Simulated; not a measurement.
**ThAs (rocksalt): equation of state and elastic constants**

How stiff is ThAs (rocksalt)? Energies and pressures are computed at volumes on both sides of the relaxed cell and fitted, then the elastic tensor.

Program: an electronic-structure code. Level of theory: DFT r²SCAN, scalar-relativistic, plane waves, PAW. These are calculated values, not measurements.

## 1. Starting point

It takes space group Fm-3m (No. 225, cubic). The conventional cell has a = 6.012 Å, b = 6.012 Å, c = 6.012 Å, α = 90.00°, β = 90.00°, γ = 90.00°. Th (site symmetry m-3m) is surrounded by 6 As at 3.01 Å. As (site symmetry m-3m) has 6 Th at 3.01 Å as nearest neighbours.

Structure file:

```xyz
2
Lattice="0.0000 3.0059 3.0059 3.0059 0.0000 3.0059 3.0059 3.0059 0.0000" Properties=species:S:1:pos:R:3 pbc="T T T"
Th    3.0059    3.0059    3.0059
As    0.0000    0.0000    0.0000
```

This cell comes from an earlier session at r²SCAN: 27.160 Å³/atom at 0.00 GPa, on a 10×10×10 mesh.

Volume factors to run: 0.980, 1.020, 0.960, 1.040, 1.070.

## 2. Scaling the volume by 0.980

input.yaml reads:

```yaml
crystal:
  lattice:
    - [0.0, 2.9857307124, 2.9857307124]
    - [2.9857307124, 0.0, 2.9857307124]
    - [2.9857307124, 2.9857307124, 0.0]
  atoms:
    - { symbol: Th, position: [0.5, 0.5, 0.5] }
    - { symbol: As, position: [0.0, 0.0, 0.0] }
basis:
  ecutwfc: 500
  ecutrho_ratio: 4
kpoints:
  mp_grid: { grid: [10, 10, 10] }
hamiltonian:
  xc: r2scan
scf:
  occupations: { method: gaussian, width: 0.05 }
output:
  forces: true
  stress: true
  eigenvalues: true
```

Standard output (excerpt; [...] marks lines left out):

```text
Warning: RAYON_NUM_THREADS=2 ignored (pool sized by the plan → 2); use --threads N
[...]
Pseudopotentials: kind: paw
Pseudopotential: Th, paw, valence charge 12, recommended cutoff 500 eV (meta_gga), Th.paw
Pseudopotential: As, paw, valence charge 15, recommended cutoff 500 eV (meta_gga), As.paw
Functional definition: r2SCAN
[...]
Crystal: 2 atoms, lattice volume = 53.233 Å³
Basis set: ecut = 500 eV, 1363 PW (Γ), exchange–correlation on 128×128×128 points (64 copies of the dense FFT grid, shifted against one another)
Bands: 18, of which v1, the nominal top of the filled ones, is band 14 counted from 1 (13 counted from 0)
Symmetry: 48 space group operations
Space group: Fm-3m (ITA 225), of the structure as read, at distance tolerance 3.8e-5 Å
k-points: 47 of 1000
[...]
SCF iter   1: F=—  HF=-18112.298227 eV  |F-HF|=—  |Δ(HF+E_count)|=         —  Δρ=8.20e-3  dr2=7.95e-2  dr2_τ=1.06e-2  ethr=1.77e-3  ⟨swp⟩=4.1  Hψ=3535  notcnv=0
[...]
SCF iter   8: F=-18112.331257 eV  HF=-18112.331257 eV  |F-HF|=1.10e-8  |Δ(HF+E_count)|=   4.10e-7  Δρ=3.17e-6  dr2=5.12e-9  dr2_τ=6.91e-11  ethr=3.70e-10  ⟨swp⟩=7.4  Hψ=4049  notcnv=0
[...]
SCF converged after 8 iterations
Free energy (F): -18112.331257 eV
[...]
E sigma→0 (E₀):  -18112.330132 eV
Entropy (-TS):   -0.002251 eV (-1.125 meV/atom)
Fermi energy:    14.175537 eV
[...]
--- Forces (eV/Å), atoms counted from 1 ---
  atom   1  Th     0.00000000    -0.00000000     0.00000000
  atom   2  As    -0.00000000    -0.00000000    -0.00000000
[...]
--- Stress (GPa, compression-positive) ---
        2.218049       0.000000       0.000000
        0.000000       2.218049       0.000000
        0.000000      -0.000000       2.218049
  P = ⅓ Tr σ = 2.2180 GPa (22.180 kbar)
--- Band table (eV; the first three rows and the last of 47) ---
  k-point 0: bands = ["-26.9871", "-21.8914", "-21.8914", "-21.8718", "-21.8718", "-21.8718", "-4.3386", "-4.3386", "-4.3386", "1.7938", "12.2345", "12.2345", "12.2345", "14.2888", "14.2888", "14.2888", "15.3132", "15.4050"]
[...]
```

Run time: 11 s. Hardware: 2 threads of an x86-64 CPU, shared host; peak memory 0.54 GiB.

In short: volume 26.617 Å³/atom, pressure 2.22 GPa, metallic.

## 3. At 1.020 of the relaxed volume

Changes to input.yaml since step 2:

```diff
@@ -2,5 +2,5 @@
   lattice:
-    - [0.0, 2.9857307124, 2.9857307124]
-    - [2.9857307124, 0.0, 2.9857307124]
-    - [2.9857307124, 2.9857307124, 0.0]
+    - [0.0, 3.0258124175, 3.0258124175]
+    - [3.0258124175, 0.0, 3.0258124175]
+    - [3.0258124175, 3.0258124175, 0.0]
   atoms:
```

Standard output (excerpt; [...] marks lines left out):

```text
Warning: RAYON_NUM_THREADS=2 ignored (pool sized by the plan → 2); use --threads N
[...]
Pseudopotentials: kind: paw
Pseudopotential: Th, paw, valence charge 12, recommended cutoff 500 eV (meta_gga), Th.paw
Pseudopotential: As, paw, valence charge 15, recommended cutoff 500 eV (meta_gga), As.paw
Functional definition: r2SCAN
[...]
Crystal: 2 atoms, lattice volume = 55.406 Å³
Basis set: ecut = 500 eV, 1411 PW (Γ), exchange–correlation on 128×128×128 points (64 copies of the dense FFT grid, shifted against one another)
Bands: 18, of which v1, the nominal top of the filled ones, is band 14 counted from 1 (13 counted from 0)
Symmetry: 48 space group operations
Space group: Fm-3m (ITA 225), of the structure as read, at distance tolerance 3.8e-5 Å
k-points: 47 of 1000
[...]
SCF iter   1: F=—  HF=-18112.308963 eV  |F-HF|=—  |Δ(HF+E_count)|=         —  Δρ=8.22e-3  dr2=8.58e-2  dr2_τ=9.76e-3  ethr=1.77e-3  ⟨swp⟩=4.1  Hψ=3495  notcnv=0
[...]
SCF iter   8: F=-18112.331763 eV  HF=-18112.331763 eV  |F-HF|=8.91e-9  |Δ(HF+E_count)|=   3.70e-7  Δρ=2.86e-6  dr2=4.60e-9  dr2_τ=7.81e-11  ethr=3.70e-10  ⟨swp⟩=7.6  Hψ=4086  notcnv=0
[...]
SCF converged after 8 iterations
Free energy (F): -18112.331763 eV
[...]
E sigma→0 (E₀):  -18112.330616 eV
Entropy (-TS):   -0.002294 eV (-1.147 meV/atom)
Fermi energy:    13.579887 eV
[...]
--- Forces (eV/Å), atoms counted from 1 ---
  atom   1  Th     0.00000000    -0.00000000    -0.00000000
  atom   2  As    -0.00000000     0.00000000     0.00000000
[...]
--- Stress (GPa, compression-positive) ---
       -1.994558      -0.000000       0.000000
       -0.000000      -1.994558      -0.000000
       -0.000000       0.000000      -1.994558
  P = ⅓ Tr σ = -1.9946 GPa (-19.946 kbar)
--- Band table (eV; the first three rows and the last of 47) ---
  k-point 0: bands = ["-27.7525", "-22.5134", "-22.5134", "-22.4956", "-22.4956", "-22.4956", "-5.0910", "-5.0910", "-5.0910", "1.3083", "11.6465", "11.6465", "11.6465", "13.6949", "13.6949", "13.6949", "14.6560", "14.7393"]
[...]
```

Run time: 15 s. Hardware: 2 threads of an x86-64 CPU, shared host; peak memory 0.55 GiB.

In short: volume 27.703 Å³/atom, pressure -1.99 GPa, metallic.

## 4. Volume × 0.960

Changes to input.yaml since step 3:

```diff
@@ -2,5 +2,5 @@
   lattice:
-    - [0.0, 3.0258124175, 3.0258124175]
-    - [3.0258124175, 0.0, 3.0258124175]
-    - [3.0258124175, 3.0258124175, 0.0]
+    - [0.0, 2.9652798602, 2.9652798602]
+    - [2.9652798602, 0.0, 2.9652798602]
+    - [2.9652798602, 2.9652798602, 0.0]
   atoms:
```

Standard output (excerpt; [...] marks lines left out):

```text
Warning: RAYON_NUM_THREADS=2 ignored (pool sized by the plan → 2); use --threads N
[...]
Pseudopotentials: kind: paw
Pseudopotential: Th, paw, valence charge 12, recommended cutoff 500 eV (meta_gga), Th.paw
Pseudopotential: As, paw, valence charge 15, recommended cutoff 500 eV (meta_gga), As.paw
Functional definition: r2SCAN
[...]
Crystal: 2 atoms, lattice volume = 52.147 Å³
Basis set: ecut = 500 eV, 1363 PW (Γ), exchange–correlation on 128×128×128 points (64 copies of the dense FFT grid, shifted against one another)
Bands: 18, of which v1, the nominal top of the filled ones, is band 14 counted from 1 (13 counted from 0)
Symmetry: 48 space group operations
Space group: Fm-3m (ITA 225), of the structure as read, at distance tolerance 3.7e-5 Å
k-points: 47 of 1000
[...]
SCF iter   1: F=—  HF=-18112.269162 eV  |F-HF|=—  |Δ(HF+E_count)|=         —  Δρ=8.15e-3  dr2=7.61e-2  dr2_τ=1.12e-2  ethr=1.77e-3  ⟨swp⟩=4.1  Hψ=3549  notcnv=0
[...]
SCF iter   8: F=-18112.308007 eV  HF=-18112.308007 eV  |F-HF|=9.22e-9  |Δ(HF+E_count)|=   4.05e-7  Δρ=3.71e-6  dr2=7.55e-9  dr2_τ=9.51e-11  ethr=3.70e-10  ⟨swp⟩=7.4  Hψ=4058  notcnv=0
[...]
SCF converged after 8 iterations
Free energy (F): -18112.308007 eV
[...]
E sigma→0 (E₀):  -18112.306893 eV
Entropy (-TS):   -0.002229 eV (-1.114 meV/atom)
Fermi energy:    14.489555 eV
[...]
--- Forces (eV/Å), atoms counted from 1 ---
  atom   1  Th     0.00000000    -0.00000000     0.00000000
  atom   2  As    -0.00000000     0.00000000     0.00000000
[...]
--- Stress (GPa, compression-positive) ---
        4.684038      -0.000000       0.000000
       -0.000000       4.684038       0.000000
       -0.000000      -0.000000       4.684038
  P = ⅓ Tr σ = 4.6840 GPa (46.840 kbar)
--- Band table (eV; the first three rows and the last of 47) ---
  k-point 0: bands = ["-26.5844", "-21.5637", "-21.5637", "-21.5431", "-21.5431", "-21.5431", "-3.9423", "-3.9423", "-3.9423", "2.0525", "12.5460", "12.5460", "12.5460", "14.6020", "14.6020", "14.6020", "15.6573", "15.7568"]
[...]
```

It took 14 s on 2 threads of an x86-64 CPU, shared host; peak memory 0.54 GiB.

Result: volume 26.073 Å³/atom, pressure 4.68 GPa, metallic.

## 5. Volume × 1.040

Changes to input.yaml since step 4:

```diff
@@ -2,5 +2,5 @@
   lattice:
-    - [0.0, 2.9652798602, 2.9652798602]
-    - [2.9652798602, 0.0, 2.9652798602]
-    - [2.9652798602, 2.9652798602, 0.0]
+    - [0.0, 3.0454611006, 3.0454611006]
+    - [3.0454611006, 0.0, 3.0454611006]
+    - [3.0454611006, 3.0454611006, 0.0]
   atoms:
```

Standard output (excerpt; [...] marks lines left out):

```text
Warning: RAYON_NUM_THREADS=2 ignored (pool sized by the plan → 2); use --threads N
[...]
Pseudopotentials: kind: paw
Pseudopotential: Th, paw, valence charge 12, recommended cutoff 500 eV (meta_gga), Th.paw
Pseudopotential: As, paw, valence charge 15, recommended cutoff 500 eV (meta_gga), As.paw
Functional definition: r2SCAN
[...]
Crystal: 2 atoms, lattice volume = 56.492 Å³
Basis set: ecut = 500 eV, 1459 PW (Γ), exchange–correlation on 128×128×128 points (64 copies of the dense FFT grid, shifted against one another)
Bands: 18, of which v1, the nominal top of the filled ones, is band 14 counted from 1 (13 counted from 0)
Symmetry: 48 space group operations
Space group: Fm-3m (ITA 225), of the structure as read, at distance tolerance 3.8e-5 Å
k-points: 47 of 1000
[...]
SCF iter   1: F=—  HF=-18112.293790 eV  |F-HF|=—  |Δ(HF+E_count)|=         —  Δρ=8.20e-3  dr2=8.82e-2  dr2_τ=9.42e-3  ethr=1.77e-3  ⟨swp⟩=4.1  Hψ=3487  notcnv=0
[...]
SCF iter   8: F=-18112.312052 eV  HF=-18112.312052 eV  |F-HF|=9.11e-9  |Δ(HF+E_count)|=   3.66e-7  Δρ=2.87e-6  dr2=4.95e-9  dr2_τ=8.19e-11  ethr=3.70e-10  ⟨swp⟩=6.0  Hψ=3875  notcnv=0
[...]
SCF converged after 8 iterations
Free energy (F): -18112.312052 eV
[...]
E sigma→0 (E₀):  -18112.310893 eV
Entropy (-TS):   -0.002318 eV (-1.159 meV/atom)
Fermi energy:    13.297074 eV
[...]
--- Forces (eV/Å), atoms counted from 1 ---
  atom   1  Th     0.00000000    -0.00000000    -0.00000000
  atom   2  As    -0.00000000     0.00000000     0.00000000
[...]
--- Stress (GPa, compression-positive) ---
       -3.787683       0.000000      -0.000000
        0.000000      -3.787683      -0.000000
       -0.000000      -0.000000      -3.787683
  P = ⅓ Tr σ = -3.7877 GPa (-37.877 kbar)
--- Band table (eV; the first three rows and the last of 47) ---
  k-point 0: bands = ["-28.1164", "-22.8086", "-22.8086", "-22.7917", "-22.7917", "-22.7917", "-5.4485", "-5.4485", "-5.4485", "1.0800", "11.3686", "11.3686", "11.3686", "13.4130", "13.4130", "13.4130", "14.3419", "14.4241"]
[...]
```

Run time: 13 s. Hardware: 2 threads of an x86-64 CPU, shared host; peak memory 0.55 GiB.

Result: volume 28.246 Å³/atom, pressure -3.79 GPa, no gap.

## 6. Scaling the volume by 1.070

Changes to input.yaml since step 5:

```diff
@@ -2,5 +2,5 @@
   lattice:
-    - [0.0, 3.0454611006, 3.0454611006]
-    - [3.0454611006, 0.0, 3.0454611006]
-    - [3.0454611006, 3.0454611006, 0.0]
+    - [0.0, 3.0744672378, 3.0744672378]
+    - [3.0744672378, 0.0, 3.0744672378]
+    - [3.0744672378, 3.0744672378, 0.0]
   atoms:
```

Standard output (excerpt; [...] marks lines left out):

```text
Warning: RAYON_NUM_THREADS=2 ignored (pool sized by the plan → 2); use --threads N
[...]
Pseudopotentials: kind: paw
Pseudopotential: Th, paw, valence charge 12, recommended cutoff 500 eV (meta_gga), Th.paw
Pseudopotential: As, paw, valence charge 15, recommended cutoff 500 eV (meta_gga), As.paw
Functional definition: r2SCAN
[...]
Crystal: 2 atoms, lattice volume = 58.122 Å³
Basis set: ecut = 500 eV, 1459 PW (Γ), exchange–correlation on 128×128×128 points (64 copies of the dense FFT grid, shifted against one another)
Bands: 18, of which v1, the nominal top of the filled ones, is band 14 counted from 1 (13 counted from 0)
Symmetry: 48 space group operations
Space group: Fm-3m (ITA 225), of the structure as read, at distance tolerance 3.9e-5 Å
k-points: 47 of 1000
[...]
SCF iter   1: F=—  HF=-18112.249168 eV  |F-HF|=—  |Δ(HF+E_count)|=         —  Δρ=8.15e-3  dr2=9.15e-2  dr2_τ=9.04e-3  ethr=1.77e-3  ⟨swp⟩=4.1  Hψ=3476  notcnv=0
[...]
SCF iter   8: F=-18112.261234 eV  HF=-18112.261234 eV  |F-HF|=9.70e-9  |Δ(HF+E_count)|=   3.60e-7  Δρ=2.97e-6  dr2=5.85e-9  dr2_τ=7.41e-11  ethr=3.70e-10  ⟨swp⟩=6.0  Hψ=3863  notcnv=0
[...]
SCF converged after 8 iterations
Free energy (F): -18112.261234 eV
[...]
E sigma→0 (E₀):  -18112.260055 eV
Entropy (-TS):   -0.002358 eV (-1.179 meV/atom)
Fermi energy:    12.890126 eV
[...]
--- Forces (eV/Å), atoms counted from 1 ---
  atom   1  Th     0.00000000    -0.00000000    -0.00000000
  atom   2  As    -0.00000000    -0.00000000    -0.00000000
[...]
--- Stress (GPa, compression-positive) ---
       -6.142171       0.000000       0.000000
        0.000000      -6.142171       0.000000
        0.000000       0.000000      -6.142171
  P = ⅓ Tr σ = -6.1422 GPa (-61.422 kbar)
--- Band table (eV; the first three rows and the last of 47) ---
  k-point 0: bands = ["-28.6401", "-23.2333", "-23.2333", "-23.2176", "-23.2176", "-23.2176", "-5.9629", "-5.9629", "-5.9629", "0.7538", "10.9704", "10.9704", "10.9704", "13.0074", "13.0074", "13.0074", "13.8880", "13.9716"]
[...]
```

Run time: 14 s. Hardware: 2 threads of an x86-64 CPU, shared host; peak memory 0.55 GiB.

Result: volume 29.061 Å³/atom, pressure -6.14 GPa, a metal on this mesh.

## 7. Energy and pressure against volume

Energies have the smearing extrapolated to zero and count from the lowest point.

```
volume (Å³/atom)  energy (meV/atom)  pressure (GPa)  gap (eV)
          26.073              15.31            4.68     metal
          26.617               3.69            2.22     metal
          27.160               0.00            0.00     metal
          27.703               3.45           -1.99     metal
          28.246              13.31           -3.79     metal
          29.061              38.73           -6.14     metal
```

volume (Å³/atom), energy (meV/atom) and a bar:
```
    26.07       15.3 ############
    26.62        3.7 ###
    27.16        0.0 
    27.70        3.4 ###
    28.25       13.3 ##########
    29.06       38.7 ##############################
```

## 8. Elastic constants, atoms relaxed

Changes to input.yaml since step 6:

```diff
@@ -2,5 +2,5 @@
   lattice:
-    - [0.0, 3.0744672378, 3.0744672378]
-    - [3.0744672378, 0.0, 3.0744672378]
-    - [3.0744672378, 3.0744672378, 0.0]
+    - [0.0, 3.0059051805, 3.0059051805]
+    - [3.0059051805, 0.0, 3.0059051805]
+    - [3.0059051805, 3.0059051805, 0.0]
   atoms:
@@ -21 +21,4 @@
   eigenvalues: true
+elastic:
+  mode: relaxed_ion
+  stencil: two_point
```

Standard output (excerpt; [...] marks lines left out):

```text
Warning: RAYON_NUM_THREADS=2 ignored (pool sized by the plan → 2); use --threads N
[...]
Pseudopotentials: kind: paw
Pseudopotential: Th, paw, valence charge 12, recommended cutoff 500 eV (meta_gga), Th.paw
Pseudopotential: As, paw, valence charge 15, recommended cutoff 500 eV (meta_gga), As.paw
Functional definition: r2SCAN
[...]
Crystal: 2 atoms, lattice volume = 54.320 Å³
Basis set: ecut = 500 eV, 1411 PW (Γ), exchange–correlation on 128×128×128 points (64 copies of the dense FFT grid, shifted against one another)
Bands: 18, of which v1, the nominal top of the filled ones, is band 14 counted from 1 (13 counted from 0)
Symmetry: 48 space group operations
Space group: Fm-3m (ITA 225), of the structure as read, at distance tolerance 3.8e-5 Å
k-points: 47 of 1000
[...]
  moduli (Voigt/Reuss/Hill, GPa): K = 105.13/105.13/105.13   G = 59.55/40.36/49.96   E = 129.37   ν = 0.295
  mechanically stable: yes (min eigenvalue of sym C = 28.57 GPa)
  strain η (Voigt 11):  stress-route row diagonal C_11 = 246.50 GPa, energy-path curvature d²(F+E_count+ΔE)/dδ²/Ω₀ = 246.48 GPa
         δ    σ_11 (GPa)             F (eV)   n_scf  n_hpsi   n_pw
    -2.000e-3      -0.4994      -18112.3384782      10   44689   1395   relax 0 steps, max|allowed force component| 4.34e-30 eV/Å
     2.000e-3       0.4866      -18112.3384836       7   36830   1411   relax 0 steps, max|allowed force component| 3.70e-31 eV/Å
  strain η (Voigt 23):  stress-route row diagonal C_44 = 28.57 GPa, energy-path curvature d²(F+E_count+ΔE)/dδ²/Ω₀ = 28.55 GPa
         δ    σ_23 (GPa)             F (eV)   n_scf  n_hpsi   n_pw
    -2.000e-3      -0.0571      -18112.3386281       9   74840   1403   relax 0 steps, max|allowed force component| 4.73e-30 eV/Å
     2.000e-3       0.0571      -18112.3386281       6   57130   1403   relax 0 steps, max|allowed force component| 1.54e-30 eV/Å
```

It took 2.1 min on 2 threads of an x86-64 CPU, shared host; peak memory 0.68 GiB.

Read off: volume 27.160 Å³/atom, pressure 0.00 GPa, no gap.

The elastic tensor (GPa, Voigt order xx, yy, zz, yz, xz, xy, in the frame of the lattice vectors):

```
246.5  34.4  34.4   0.0   0.0   0.0
 34.4 246.5  34.4   0.0   0.0   0.0
 34.4  34.4 246.5   0.0   0.0   0.0
  0.0   0.0   0.0  28.6   0.0   0.0
  0.0   0.0   0.0   0.0  28.6   0.0
  0.0   0.0   0.0   0.0   0.0  28.6
```

```
modulus (GPa)  Voigt  Reuss   Hill
         bulk  105.1  105.1  105.1
        shear   59.6   40.4   50.0
```

Young's modulus along Cartesian directions: [100] 238, [010] 238, [001] 238, [110] 94, [101] 94, [011] 94, [111] 79 GPa.

## 9. Summary of results

| quantity | value |
| --- | --- |
| V0 | 27.159 Å³/atom |
| B0 | 105 GPa |
| B0′ | 4.3 |
| scatter of the fit | 0.002 meV/atom |
| C11, C12, C44 | 246, 34, 29 GPa |
| K, G, E (Hill) | 105, 50, 129 GPa |
| Poisson's ratio | 0.29 |

**Reading.** A third-order Birch–Murnaghan fit puts the minimum at 27.16 Å³/atom with a bulk modulus of 105 GPa. One per cent of compression takes about 1.1 GPa. All eigenvalues of the tensor are positive, so the cell is mechanically stable. K/G = 2.10 lies over Pugh's 1.75, an empirical mark of ductile behaviour drawn from metals, and the universal anisotropy index of 2.37 is large. The bulk moduli from the tensor and from the fit agree within 1 %. These are values at 0 K without zero-point motion. Spin–orbit coupling, which matters for such heavy elements, is left out.
